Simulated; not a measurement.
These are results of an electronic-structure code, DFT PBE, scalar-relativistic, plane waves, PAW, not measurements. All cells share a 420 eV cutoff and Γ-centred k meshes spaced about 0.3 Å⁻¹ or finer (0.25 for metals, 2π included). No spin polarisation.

These are static total energies at zero pressure.

Two forms of TePd2Se5 were relaxed alike.

A. Space group P-1 (No. 2), triclinic, a = 5.877 Å, b = 6.153 Å, c = 6.163 Å, α = 89.6°, β = 89.6°, γ = 82.7°. Te has 2 Se at 2.94 Å, 2 Pd at 3.08 Å, 2 Se at 3.44 Å and 2 Se at 3.69 Å; Pd on its first site has 4 Se at 2.45–2.55 Å and 2 Te at 3.08 Å; Pd on its second site has 4 Se at 2.44–2.51 Å; Se on a site of symmetry 1 is surrounded by 2 Pd at 2.44–2.45 Å, 2 Se at 2.48–2.62 Å, 4 Se at 3.37–3.63 Å and 1 Te at 3.69 Å; around Se on a second site of symmetry 1 lie 1 Se at 2.44 Å, 2 Pd at 2.51–2.55 Å, 3 Se at 3.37–3.57 Å and 1 Te at 3.44 Å; 1 more site not described.

B. Space group Cmcm (No. 63), orthorhombic, a = 3.794 Å, b = 11.957 Å, c = 15.997 Å. Te is surrounded by 4 Se at 2.79–2.85 Å; Pd has 6 Se at 2.54–2.67 Å; around Se on a site of symmetry m lie 2 Pd at 2.54 Å, 1 Se at 2.72 Å and 1 Te at 2.79 Å; Se on a site of symmetry m2m has 2 Pd at 2.67 Å and 2 Te at 2.85 Å; Se on a second site of symmetry m has 3 Pd at 2.54–2.63 Å.

Question: Which would you expect to be lower, and how large is the difference?

Answer: B is lower, by 32 meV/atom. A has space group P-1 (No. 2), 27.6 Å³/atom and no gap on its mesh; B has space group Cmcm (No. 63), 22.7 Å³/atom and no gap. Counting Se atoms around Pd and Te (those within 1.25 times the shortest such distance or 1.15 times the sum of covalent radii, 1.27 where that leaves under three; a plus sign parts nearer from farther groups), A has Te 2+2, Pd 4 and B has Te 4, Pd 6. A holds Se–Se chains (shortest 2.44 Å); in B the shortest Se–Se distance is 2.72 Å, near bonding range too. The denser one is the lower, and pressure would at first widen the difference. Both come from trial cells of a structure search.

These runs have no spin–orbit coupling, which can matter for Te. Cells relaxed within their symmetry can be saddle points.

Timing: of two of the runs behind this (PBE cell relaxation; inputs of 8 to 16 atoms), the shorter needed 2.9 min of wall time and the longer 5.8 min, on 4 threads of Arm Neoverse V2. Launch command: `dft run input.yaml --threads 4 --pin off --max-ram 10240MiB --backend cpu --events-out ev --progress --plain --runs-dir out`. The hosts were shared, and the program was a development build.
